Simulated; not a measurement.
**Structures of Ge3PS4: which is lowest?**

Plane-wave DFT with scalar-relativistic PAW potentials, cutoff 420 eV, Γ-centred meshes chosen by cell and gap, Gaussian smearing with energies taken to zero width. Every cell was relaxed (cell and atoms) in a run of its own, within the symmetry of its start. Functional: PBE.

Relaxed structures (starts from databases or built by putting these elements on another compound's sites):
A. P-43m, 8 atoms in the computed cell, a = 6.465 Å; sites (symmetry × multiplicity) Ge -42.m × 3, P -43m × 1, S .3m × 4; start: built
B. I-43m, 8 atoms in the computed cell, a = 6.928 Å; sites (symmetry × multiplicity) Ge -42.m × 6, P -43m × 2, S .3m × 8; start: built

Problem. Rank them by energy. Could pressure change the order?

Solution.
| structure | group | E − E(lowest) (meV/atom) | V (Å³/atom) | gap on mesh (eV) |
| --- | --- | --- | --- | --- |
| B | I-43m | 0.0 | 20.78 | 0.00 |
| A | P-43m | 136 | 33.78 | 0.00 |

B is lowest, 136 meV/atom under A. The lowest is also the densest of these, so pressure wouldn't bring one of the others in at first order. Other structures may lie lower than all of these, and vibrations aren't counted.

Spin polarisation was left out, and a magnetic state may lie lower.

Run times: of two timed runs behind this (PBE cell relaxation; inputs of 8 atoms), the shorter took 37 s of wall time and the longer 64 s, on one thread of Arm Neoverse V2 or Intel Xeon Platinum 8488C (Sapphire Rapids). The hosts were shared, and the program was a development build.
